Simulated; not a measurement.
Stability checks on a candidate for VMo3S8

The cell was found from a structure generator's guess, not taken from experiment.

Method: DFT PBE, scalar-relativistic, plane waves, PAW. Settings of the last relaxation (12-atom cell): 420 eV, 12×12×2 k points, Gaussian smearing of 0.10 eV, collinear spin.

```
V Mo S
1.0
     3.18470    0.00000    0.00000
    -1.59235    2.75803    0.00000
     0.00000    0.00000   28.92589
V Mo S
1 3 8
Direct
  0.00000 0.00000 0.00000
  0.00000 0.00000 0.50000
  0.00000 0.00000 0.24485
  0.00000 0.00000 0.75515
  0.33333 0.66667 0.05142
  0.33333 0.66667 0.55401
  0.66667 0.33333 0.19084
  0.66667 0.33333 0.70114
  0.66667 0.33333 0.29886
  0.66667 0.33333 0.80916
  0.33333 0.66667 0.94858
  0.33333 0.66667 0.44599
```

Energies over the elements count from the elements' standard structures at the same level, with no fitted energy shifts.

Problem. These tests were run: energy against the elements; phonons at Γ. What do they show?

Solution.

```tsv
test	result
energy against the elements	−0.89 eV/atom
phonons at Γ	lowest optical mode ≈0 cm⁻¹
```

It fails none of these tests outright. Whether a mixture of other phases lies lower isn't tested here. Phonons away from Γ weren't computed. Undecided within the accuracy: phonons at Γ.

No dispersion correction is applied, so the spacing and binding between layers, chains or molecules are poorly described. No Hubbard U is applied to the 3d shell of V. The reference form of S is held partly by dispersion forces, which this level lacks. Another magnetic order may lie lower. The run for the phonons used a 12×12×2 k mesh and Gaussian smearing of 0.20 eV. The cell carries site moments V 0.8 μB.

Wall-clock times, where recorded: PBE single point (12 atoms), 19 s; PBE cell relaxation (2 runs, 12 atoms), 2 to 2.5 min each; PBE phonon run, 55 min. They ran on 4 threads of Intel Xeon at 2.7 GHz. Launch command: `dft run input.yaml --threads 4 --pin off --max-ram 8192MiB --backend cpu --events-out ev --progress --plain --runs-dir out`. This isn't a like-for-like benchmark. The hosts were shared, and the program was a development build.
